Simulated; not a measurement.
Input

```yaml
crystal:
  lattice:
    - [3.4495231359, 0.0, 0.0]
    - [-1.724761568, 2.9873746666, 0.0]
    - [0.0, 0.0, 11.5488929636]
  atoms:
    - { symbol: Bi, position: [0.0, 1.0, 1.0] }
    - { symbol: Bi, position: [0.0, 1.0, 0.5] }
    - { symbol: Bi, position: [0.3333333333, 0.6666666667, 0.25] }
    - { symbol: Bi, position: [0.6666666667, 0.3333333333, 0.75] }
hamiltonian:
  xc: revpbe
  pseudopotentials:
    kind: paw
    paw:
      Bi: "pseudopotentials/Bi.paw"
basis:
  ecutwfc: 420
  fft_grid_basis: typed
kpoints:
  mp_grid: { grid: [12, 12, 3], shift: [0, 0, 0] }
magnetization:
  spin_polarized: false
scf:
  occupations: { method: fermi_dirac, width: 0.1 }
  lower_state_search: "off"
output:
  stress: true
```

Output

```
Engine: dft, aarch64-unknown-linux-gnu
Pseudopotentials: kind: paw
Pseudopotential: Bi, paw, valence charge 15, recommended cutoff 420 eV (normal) 
Functional definition: revPBE
  parameter kappa = 1.245
  parameter beta = 0.06672455060314922
  exchange = pbe_x(kappa = kappa, mu = beta*pi^2/3)
  correlation = pbe_c(beta = beta)
Crystal: 4 atoms, lattice volume = 119.012 Å³
Basis set: ecut = 420 eV, 2307 PW (Γ)
Bands: 35, of which v1, the nominal top of the filled ones, is band 30 counted from 1 (29 counted from 0)
Symmetry: 24 space group operations
Space group: P63/mmc (ITA 194), of the structure as read, at distance tolerance 4.9e-5 Å
k-points: 38 of 432
Non-local potential: Bi, projectors of the file, l = 0: 2, l = 1: 2, l = 2: 2, l = 3: 2
PAW form: soft (Blöchl's): semilocal exchange-correlation on the pseudo side does not see the compensation charge
PAW frozen core: Bi, regenerated for the run's functional, and the local potential with it (the file was generated under x = pbe(κ = 0.804, μ = 0.2195149727645171), c = pbe(β = 0.06672455060314922))
PAW one-centre angular grid: Bi, 590 points (default); XC on 64 Gauss nodes
Initial density: superposition of atomic densities (neutral atoms: chi_scale 0, normalization atom), corrected by the library's trained network
Initial wavefunctions: pseudopotential atomic-orbital guess
Functional: x = revpbe(κ = 1.245, μ = 0.2195149727645171), c = pbe(β = 0.06672455060314922)
SCF iter   1: F=—  HF=-49629.801138 eV  |F-HF|=—  |Δ(HF+E_count)|=         —  Δρ=1.92e-3  dr2=3.17e-3  ethr=1.77e-3  ⟨swp⟩=6.8  Hψ=5772  notcnv=0
SCF iter   2: F=—  HF=-49629.799613 eV  |F-HF|=—  |Δ(HF+E_count)|=   1.53e-3  Δρ=9.17e-4  dr2=8.21e-4  ethr=5.29e-6  ⟨swp⟩=2.0  Hψ=2751  notcnv=0
SCF iter   3: F=—  HF=-49629.799792 eV  |F-HF|=—  |Δ(HF+E_count)|=   1.79e-4  Δρ=3.00e-4  dr2=1.21e-4  ethr=1.37e-6  ⟨swp⟩=12.3  Hψ=12820  notcnv=0  defer=14
automatic band count: the SCF goes on with 40 bands, as 35 were too few: the levels above may hold too much charge
SCF iter   4: F=—  HF=-49629.799853 eV  |F-HF|=—  |Δ(HF+E_count)|=   6.09e-5  Δρ=6.84e-5  dr2=4.97e-6  ethr=2.02e-7  ⟨swp⟩=2.7  Hψ=2722  notcnv=0  defer=4
SCF iter   5: F=—  HF=-49629.799817 eV  |F-HF|=—  |Δ(HF+E_count)|=   3.63e-5  Δρ=1.26e-5  dr2=1.86e-7  ethr=8.29e-9  ⟨swp⟩=2.0  Hψ=2580  notcnv=0  defer=4
SCF iter   6: F=-49629.799817 eV  HF=-49629.799817 eV  |F-HF|=4.23e-9  |Δ(HF+E_count)|=   1.14e-7  Δρ=4.35e-6  dr2=2.27e-8  ethr=1.67e-10  ⟨swp⟩=4.9  Hψ=4832  notcnv=0
SCF 1 converged in 6 iterations: F = -49629.799817 eV  dr2 = 2.27e-8
SCF converged after 6 iterations
Free energy (F): -49629.799817 eV
Harris-Foulkes:  -49629.799817 eV  (|F-HF|=4.23e-9)
Internal energy: -49629.719942 eV  (E = F + TS)
E sigma→0 (E₀):  -49629.759880 eV
Entropy (-TS):   -0.079874 eV (-19.969 meV/atom)
Fermi energy:    12.660925 eV
--- Per-component energies (eV) ---
  E_band       = -283.798606
  E_kinetic    = 1210.207509
  E_local      = -5461.215674  (includes V_loc(G=0)·N_el)
  E_nonlocal   = 2240.008123
  E_hartree    = 1724.336040
  E_xc         = -607.710925
  E_vxc        = -579.159564  (∫ρ·V_xc dr)
  E_paw        = -42696.255577  (= ΣΔE_a)
  E_vpaw       = -1142.300334  (= ΣTr[D̂ρ^β])
  E_aug_tail   = -0.001667  (compensation charges beyond the density's cutoff)
  E_ewald      = -6039.251991
  E_core_change = 0.164221  (= ΣΔE_core)
  E_smearing   = -0.079874  (= −TS)
  E_closure    = -0.000000  (closes the sum)
  Σ components = -49629.799817   (vs F -49629.799817, Δ=0.00e0)
--- Stress (GPa, compression-positive) ---
        4.871958       0.000000      -0.000000
        0.000000       4.871958       0.000000
       -0.000000       0.000000       4.732447
  P = ⅓ Tr σ = 4.8255 GPa (48.255 kbar)
```

Cost: the revPBE equation of state behind this (4 atoms in its input) needed 4.8 s of wall time on 2 threads (processor not recorded). The program was a development build.
